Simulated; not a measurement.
**ZrO2 under strain — ⁹¹Zr NMR of the central transition**

Cell: a measured structure from the Crystallography Open Database (COD), relaxed with PBE at fixed cell and then changed (z compressed by 3 %, ions relaxed).

```
Zr O
1.0
     5.14204    0.00000    0.00000
     0.00000    5.20869    0.00000
    -0.84644    0.00000    5.08473
Zr O
4 8
Direct
  0.27591 0.04000 0.20950
  0.72409 0.54000 0.29050
  0.72409 0.96000 0.79050
  0.27591 0.46000 0.70950
  0.08155 0.36106 0.31777
  0.91845 0.86106 0.18223
  0.91845 0.63894 0.68223
  0.08155 0.13894 0.81777
  0.44722 0.75915 0.48549
  0.55278 0.25915 0.01451
  0.55278 0.24085 0.51451
  0.44722 0.74085 0.98549
```

Atom numbers follow the list; atoms alike are taken as one site, whose name carries the number of the first.

Computed with an electronic-structure code: DFT, PBE, plane waves and PAW, scalar-relativistic, 420 eV cutoff, Γ-centred 6×6×6 k-points, Fermi–Dirac smearing 0.02 eV.

⁹¹Zr has I = 5/2 and Q = -176.0 mb (Pyykkö 2018); at 9.4 T its Larmor frequency is ν₀ = 37.4 MHz. Only the quadrupole interaction is simulated: positions count from each site's isotropic chemical shift, and shift anisotropy, dipolar and J coupling are left out.

(1) Give C_Q, η, the quadrupolar product P_Q = |C_Q|(1 + η²/3)^½, the second-order isotropic shift and the breadth of the pattern (static powder) for each Zr site.

Answers

(1) 

```json
{"site": "Zr", "first shell": "7 O at 2.05–2.21 Å", "C_Q (MHz)": "-30.1", "η": "0.00", "P_Q (MHz)": "30.1", "δ_QIS (ppm)": "-3903", "breadth (kHz)": "761"}
```

δ_QIS = −(ν_Q²/30ν₀²)[I(I+1) − 3/4](1 + η²/3) × 10⁶ ppm with ν_Q = 3|C_Q|/[2I(2I−1)]; it falls as 1/B₀² in ppm, and the breadth as 1/B₀ in kHz.

Without spin–orbit coupling (the program notes it for Zr) the gradients can shift by some per cent, and by up to a factor of two, as the program warns. At this changed cell the PBE pressure is 9 GPa.

The relaxation (6 steps) took 37 s of wall time (2.4 min of CPU time) and 0.91 GiB at its peak, on 4 threads of Arm Neoverse V2 (aarch64; 8 cores open to the job, memory cap 8.0 GiB, no GPU), a shared host with a load of 0.6 a core.
